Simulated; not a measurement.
The elements of this relaxed trial crystal are hidden behind letters.

```
lattice vectors (Å)
   2.9735    0.0000    0.0000
  -1.4868    2.5752    0.0000
   0.0000    0.0000    7.6899
fractional positions
X 0.3333 0.6667 0.6485
X 0.6667 0.3333 0.3515
X 0.0000 0.0000 0.0000
Z 0.0000 0.0000 0.5000
Q 0.3333 0.6667 0.1735
Q 0.6667 0.3333 0.8265
```

The calculation used DFT PBE, scalar-relativistic, plane waves, PAW. Cutoff 420 eV, Γ-centred 12×12×6 mesh (6-atom cell), Gaussian smearing of 0.10 eV, no spin polarisation.

- Space group: P-3m1 (No. 164)
- Conventional cell: a = 2.974 Å, c = 7.690 Å
- Volume per atom: 9.81 Å³
- Density: 5.35 g/cm³
- Formation energy: −2.15 eV/atom
- Gap on the 12×12×6 mesh of the 6-atom cell: 0 eV (a metal)

Energies are uncorrected and count from the elements' standard states at the same level.

Q: X is a d-block element of period 4, Z is a p-block element of period 2 and Q is a p-block element of period 2. Which elements are they?

A: X = Ti, Z = N, Q = O, so the formula is Ti3NO2. Density times volume gives a mean mass of 5.35 × 9.81/1.6605 = 31.6 u per atom, and this set has 31.6 u. Around Ti on a site of symmetry 3m lie 3 N at 2.06 Å, 3 O at 2.20 Å and 9 Ti at 2.86–2.97 Å; N is surrounded by 6 Ti at 2.06 Å; O has 6 Ti at 2.17–2.20 Å; 1 more site not described. Other sets within the hints have nearly the same mass, so mass alone doesn't settle it; this one was computed.

An odd number of electrons in the primitive cell allows no gap without spin; a larger cell or a magnetic state could open one. Symmetry constrained the relaxation, so the result can be a saddle point.

Wall-clock times with 6 atoms in the input, where recorded: PBE single point, 24 s; PBE cell relaxation (2 runs), 2.3 to 2.4 min each. They ran on one thread of Intel Xeon at 2.5 GHz (Skylake/Cascade Lake). Launch command: `dft run input.yaml --threads 1 --pin off --max-ram 2560MiB --backend cpu --events-out ev --progress --plain --runs-dir out`. This isn't a like-for-like benchmark. The hosts were shared, and the program was a development build.
